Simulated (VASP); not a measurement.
# BNH₄: convergence, self-consistent run

BNH₄, molecule in box, 6 atoms in the cell. PBE; PAW potentials B, N, H (PBE set). VASP 6.6.1. The cell is changed on purpose: last atom moved by 0.04 Å along z.

Wanted: energy within 2 meV/atom; forces within 0.01 eV/Å.

What the run is for: forces.

POSCAR:
```
BH4N
1.0
   11.0000000000      0.0000000000      0.0000000000
    0.0000000000     12.0000000000      0.0000000000
    0.0000000000      0.0000000000     11.0000000000
B N H
1 1 4
Direct
    0.4931636400      0.4473791700      0.5044772700
    0.5181000000      0.5604625000      0.5077863600
    0.5253454500      0.3900125000      0.5874863600
    0.4400909100      0.4099541700      0.4186954500
    0.4937636400      0.6134875000      0.4412772700
    0.5622727300      0.5974625000      0.5805590900
```

The series start from Plane-wave cutoff (eV): 520; Precision mode (PREC): Accurate; Aspherical gradient terms in the spheres (LASPH): yes; Projection operators (LREAL): False; Electronic algorithm: ALGO=Normal. Each series keeps the choices made before it, and each single choice may use up half of a tolerance.

## Plane-wave cutoff (eV)

| Plane-wave cutoff (eV) | Energy less reference (meV/atom) | Forces, largest deviation (eV/Å) | SCF iterations |
|---|---|---|---|
| 400 | 6.9 | 0.071 | 26 |
| 460 | 2.9 | 0.011 | 26 |
| 520 | 2.0 | 0.013 | 26 |
| 600 | 1.0 | 0.006 | 26 |
| 720 (reference) | 0.0 | 0.000 | 25 |

Chosen: 720; the next looser run is off by more than half of the tolerance, so convergence isn't shown beyond this value.

## Precision mode (PREC)

| Precision mode (PREC) | Energy less reference (meV/atom) | Forces, largest deviation (eV/Å) | SCF iterations | Time (s) |
|---|---|---|---|---|
| SingleN | 0.0 | 0.005 | 25 | 25 |
| Normal | 0.0 | 0.000 | 25 | 75 |
| Accurate (reference) | 0.0 | 0.000 | 25 | 218 |

Chosen: SingleN, the loosest value from which every tighter one stays within half of the tolerance.

## Aspherical gradient terms in the spheres (LASPH)

| Aspherical gradient terms in the spheres (LASPH) | Energy less reference (meV/atom) | Forces, largest deviation (eV/Å) | SCF iterations | Time (s) |
|---|---|---|---|---|
| yes | 0.0 | 0.000 | 25 | 25 |
| no | 1.6 | 0.006 | 25 | 23 |

Chosen: yes; no other choice that stays within half of the tolerance saves 30 % of the time.

## Projection operators (LREAL)

| Projection operators (LREAL) | Energy less reference (meV/atom) | Forces, largest deviation (eV/Å) | SCF iterations | Time (s) |
|---|---|---|---|---|
| False | 0.0 | 0.000 | 25 | 25 |
| Auto, ROPT -0.0001 | -0.1 | 0.001 | 25 | 27 |
| Auto, ROPT -0.00025 | 0.0 | 0.007 | 25 | 27 |
| Auto, ROPT -0.0005 | 0.1 | 0.011 | 25 | 34 |
| Auto, ROPT -0.001 | -0.3 | 0.019 | 25 | 42 |
| Auto, ROPT -0.002 | -0.4 | 0.017 | 25 | 33 |

Chosen: False.

## Electronic algorithm

| Electronic algorithm | Energy less reference (meV/atom) | Forces, largest deviation (eV/Å) | SCF iterations |
|---|---|---|---|
| ALGO=Normal | 0.0 | 0.000 | 25 |
| ALGO=Fast | 0.0 | 0.000 | 27 |
| ALGO=VeryFast | no result | no result | 120 |
| ALGO=All ISEARCH=1 | 0.0 | 0.001 | 21 |
| ALGO=All ISEARCH=0 | 0.0 | 0.001 | 21 |
| ALGO=Damped TIME=0.4 | 0.0 | 0.001 | 28 |
| ALGO=Damped TIME=0.1 | 0.0 | 0.003 | 49 |

Chosen: ALGO=Normal.

## All choices together

| Input | Energy less reference (meV/atom) | Forces, largest deviation (eV/Å) |
|---|---|---|
| the program's defaults (naive) | 9.9 | 0.335 |
| chosen settings | 0.0 | 0.005 |
| reference settings throughout | 0.0 | 0.000 |

The chosen settings stay within the tolerance of the reference run, but the reference itself isn't shown to be converged in: Plane-wave cutoff (eV).

## The input

INCAR:
```
SYSTEM = BH4N
GGA      = PE             ! functional
ISMEAR   = 0              ! smearing method
SIGMA    = 0.03           ! smearing width, eV
LWAVE    = .False.        ! write WAVECAR
LCHARG   = .False.        ! write CHGCAR
ISIF     = 0              ! what is computed and relaxed
PREC     = SingleN        ! precision mode
LASPH    = .True.         ! aspherical terms in the spheres
LREAL    = .False.        ! projectors in reciprocal space
ALGO     = Normal         ! electronic algorithm
EDIFF    = 1E-6           ! SCF threshold, eV
NELM     = 120            ! most SCF steps
GGA_COMPAT= .False.      
ENCUT    = 720            ! plane-wave cutoff, eV
EFERMI   = MIDGAP       
NELMDL   = -8            
```

KPOINTS:
```
k-points
0
Gamma
  1 1 1
```

Commands:
```
cat potpaw_PBE.64/B/POTCAR potpaw_PBE.64/N/POTCAR potpaw_PBE.64/H/POTCAR > POTCAR
mpirun -np 1 vasp_gam > vasp.out
```

The chosen input took VASP 6.6.1 25 s on 1 core (Intel Xeon Platinum 8375C @ 2.90GHz (Ice Lake)), a shared host.

## An input that fails: smearing far too wide

It runs to its end, but against the unchanged starting input it is off by 12.5 meV/atom in the energy, 0.197 eV/Å in the forces.

Changes against the starting input:
```
- ISMEAR = 0
- SIGMA = 0.03
- NELM = 120
+ ISMEAR = 1
+ SIGMA = 1.0
+ NELM = 85
```
